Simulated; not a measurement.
An input:

```yaml
crystal:
  lattice:
    - [2.8448497118, 0.0, 0.0]
    - [-1.4224248559, 2.4637121204, 0.0]
    - [0.0, 0.0, 4.9282786645]
  atoms:
    - { symbol: Pt, position: [0.3333333333, 0.6666666667, 0.25] }
    - { symbol: Pt, position: [0.6666666667, 0.3333333333, 0.75] }
hamiltonian:
  xc: r2scan
  pseudopotentials:
    kind: paw
    paw:
      Pt: "pseudopotentials/Pt.paw"
basis:
  ecutwfc: 500
  fft_grid_basis: typed
kpoints:
  mp_grid: { grid: [15, 15, 8], shift: [0, 0, 0] }
magnetization:
  spin_polarized: false
scf:
  occupations: { method: fermi_dirac, width: 0.1 }
  lower_state_search: "off"
output:
  stress: true
```

and its output:

```
Engine: dft, x86_64-unknown-linux-gnu
Pseudopotentials: kind: paw
Pseudopotential: Pt, paw, valence charge 18, recommended cutoff 500 eV (meta_gga) 
Functional definition: r2SCAN
  parameter k0 = 0.174
  parameter k1 = 0.065
  parameter a1 = 4.9479
  exchange = r2scan_x(k0 = k0, k1 = k1, a1 = a1)
  correlation = r2scan_c
Crystal: 2 atoms, lattice volume = 34.542 Å³
Basis set: ecut = 500 eV, 893 PW (Γ), exchange–correlation on 96×96×144 points (64 copies of the dense FFT grid, shifted against one another)
Bands: 22, of which v1, the nominal top of the filled ones, is band 18 counted from 1 (17 counted from 0)
Symmetry: 24 space group operations
Space group: P63/mmc (ITA 194), of the structure as read, at distance tolerance 3.3e-5 Å
k-points: 135 of 1800
Non-local potential: Pt, projectors of the file, l = 0: 3, l = 1: 2, l = 2: 2, l = 3: 1
PAW form: soft (Blöchl's): semilocal exchange-correlation on the pseudo side does not see the compensation charge
PAW frozen core: Pt, regenerated for the run's functional (the file was generated under x = pbe(κ = 0.804, μ = 0.2195149727645171), c = pbe(β = 0.06672455060314922))
PAW one-centre angular grid: Pt, 590 points (default); XC on 160 Gauss nodes
Initial density: superposition of atomic densities (neutral atoms: chi_scale 0, normalization atom), corrected by the library's trained network
Initial wavefunctions: pseudopotential atomic-orbital guess
Functional: x = r2scan, c = r2scan; τ floored in thin density (d = 2e-4 eV/Å³)
SCF iter   1: F=-25073.189585 eV  HF=-25073.213584 eV  |F-HF|=2.40e-2  |Δ(HF+E_count)|=         —  Δρ=1.47e-2  dr2=6.04e-2  dr2_τ=1.47e-2  ethr=1.77e-3  ⟨swp⟩=5.1  Hψ=12237  notcnv=0
SCF iter   2: F=-25073.216919 eV  HF=-25073.217375 eV  |F-HF|=4.55e-4  |Δ(HF+E_count)|=   3.79e-3  Δρ=6.23e-3  dr2=7.90e-3  dr2_τ=1.71e-3  ethr=1.68e-4  ⟨swp⟩=2.2  Hψ=5927  notcnv=0
SCF iter   3: F=-25073.219018 eV  HF=-25073.218804 eV  |F-HF|=2.14e-4  |Δ(HF+E_count)|=   1.43e-3  Δρ=2.09e-3  dr2=8.67e-4  dr2_τ=2.87e-5  ethr=2.19e-5  ⟨swp⟩=2.1  Hψ=4587  notcnv=0
SCF iter   4: F=-25073.219168 eV  HF=-25073.219148 eV  |F-HF|=2.08e-5  |Δ(HF+E_count)|=   3.43e-4  Δρ=4.58e-4  dr2=4.45e-5  dr2_τ=6.02e-6  ethr=2.41e-6  ⟨swp⟩=2.0  Hψ=4899  notcnv=0
SCF iter   5: F=-25073.219192 eV  HF=-25073.219187 eV  |F-HF|=5.18e-6  |Δ(HF+E_count)|=   3.96e-5  Δρ=1.20e-4  dr2=4.68e-6  dr2_τ=2.71e-7  ethr=1.24e-7  ⟨swp⟩=2.5  Hψ=5305  notcnv=0
SCF iter   6: F=-25073.219194 eV  HF=-25073.219194 eV  |F-HF|=1.68e-7  |Δ(HF+E_count)|=   6.48e-6  Δρ=2.24e-5  dr2=9.38e-8  dr2_τ=2.68e-8  ethr=2.78e-10  ⟨swp⟩=3.0  Hψ=12852  notcnv=0
SCF 1 converged in 6 iterations: F = -25073.219194 eV  dr2 = 9.38e-8
SCF converged after 6 iterations
Free energy (F): -25073.219194 eV
Harris-Foulkes:  -25073.219194 eV  (|F-HF|=1.68e-7)
Internal energy: -25073.099140 eV  (E = F + TS)
E sigma→0 (E₀):  -25073.159167 eV
Entropy (-TS):   -0.120054 eV (-60.027 meV/atom)
Fermi energy:    19.196496 eV
--- Per-component energies (eV) ---
  E_band       = -412.471430
  E_kinetic    = 1268.731383
  E_local      = -3295.007063  (includes V_loc(G=0)·N_el)
  E_nonlocal   = 404.834217
  E_hartree    = 1215.501788
  E_xc         = -496.946509
  E_vxc        = -670.258082  (∫ρ·V_xc dr)
  E_paw        = -18959.423543  (= ΣΔE_a)
  E_vpaw       = -594.704944  (= ΣTr[D̂ρ^β])
  E_aug_tail   = 0.000300  (compensation charges beyond the density's cutoff)
  E_vtau       = 42.938075  (kinetic-family band-sum trace: ∫τ·v_τ [+ j·A + Jᵃ·Aᵃ] dr)
  E_ewald      = -5210.326724
  E_core_change = -0.462989  (= ΣΔE_core)
  E_smearing   = -0.120054  (= −TS)
  E_closure    = 0.000000  (closes the sum)
  Σ components = -25073.219194   (vs F -25073.219194, Δ=0.00e0)
--- Stress (GPa, compression-positive) ---
      -22.921786      -0.000000       0.000000
        0.000000     -22.921786       0.000000
        0.000000       0.000000     -19.891471
  P = ⅓ Tr σ = -21.9117 GPa (-219.117 kbar)
```

Launched by

```sh
dft run input.yaml --threads 1 --pin off --max-ram 3584MiB --backend cpu --events-out ev --progress --plain --runs-dir out
```

On 1 thread of Intel(R) Xeon(R) Platinum 8259CL CPU @ 2.50GHz (Skylake/Cascade Lake) (shared host) this took about 16 s of wall time and 16 s of CPU time.
